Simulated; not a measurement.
## Relaxing Ca₂H₃

The calculation used DFT PBE, scalar-relativistic, plane waves, PAW. Cutoff 420 eV, Γ-centred k mesh, Gaussian smearing, no spin polarisation in the final step.

Ca₂H₃ was placed on the sites of a reported Mg3P2 cell (Pn-3m, No. 224), with Ca in place of P, H in place of Mg, at a guessed volume.

```yaml
crystal:
  lattice:
    - [5.55329, 0.00000, 0.00000]
    - [0.00000, 5.55329, 0.00000]
    - [0.00000, 0.00000, 5.55329]
  atoms:
    - { symbol: Ca, position: [0.25000, 0.25000, 0.25000] }
    - { symbol: Ca, position: [0.25000, 0.75000, 0.75000] }
    - { symbol: Ca, position: [0.75000, 0.75000, 0.25000] }
    - { symbol: Ca, position: [0.75000, 0.25000, 0.75000] }
    - { symbol: H, position: [0.00000, 0.50000, 0.50000] }
    - { symbol: H, position: [0.00000, 0.50000, 0.00000] }
    - { symbol: H, position: [0.50000, 0.00000, 0.50000] }
    - { symbol: H, position: [0.00000, 0.00000, 0.50000] }
    - { symbol: H, position: [0.50000, 0.00000, 0.00000] }
    - { symbol: H, position: [0.50000, 0.50000, 0.00000] }
```

Cell and atoms relax at zero pressure; the relaxation can't lower the symmetry of the start.

The zero of energy is the elements' standard structures at the same level (H₂ as a molecule); no fitted shifts are applied.

(1) What does it relax into?

(2) What are its volume, energy, density and gap?

## Answers

(1) It keeps Pn-3m (No. 224). Conventional cell: a = 5.437 Å. Ca has 6 H at 2.35 Å; H is coordinated by 4 Ca at 2.35 Å and 4 H at 2.72 Å.

```
Ca H
1.0
     5.43705    0.00000    0.00000
     0.00000    5.43705    0.00000
     0.00000    0.00000    5.43705
Ca H
4 6
Direct
  0.25000 0.25000 0.25000
  0.25000 0.75000 0.75000
  0.75000 0.75000 0.25000
  0.75000 0.25000 0.75000
  0.00000 0.50000 0.50000
  0.00000 0.50000 0.00000
  0.50000 0.00000 0.50000
  0.00000 0.00000 0.50000
  0.50000 0.00000 0.00000
  0.50000 0.50000 0.00000
```

(2) The volume per atom is 16.07 Å³, the density is 1.72 g/cm³ and the energy over the elements is -0.39 eV/atom. The gap on the 8×8×8 mesh is 0 eV (a metal).

The final run used a 8×8×8 mesh on its 10-atom cell and 0.10 eV smearing. For metals, differences of a few meV/atom aren't resolved. A structure relaxed within its symmetry needn't be a true minimum. The steps took of the order of 90 core-seconds in all.

Cost: 3 runs of about 1.5 core-minutes in all, on Arm Neoverse V2 (shared hosts).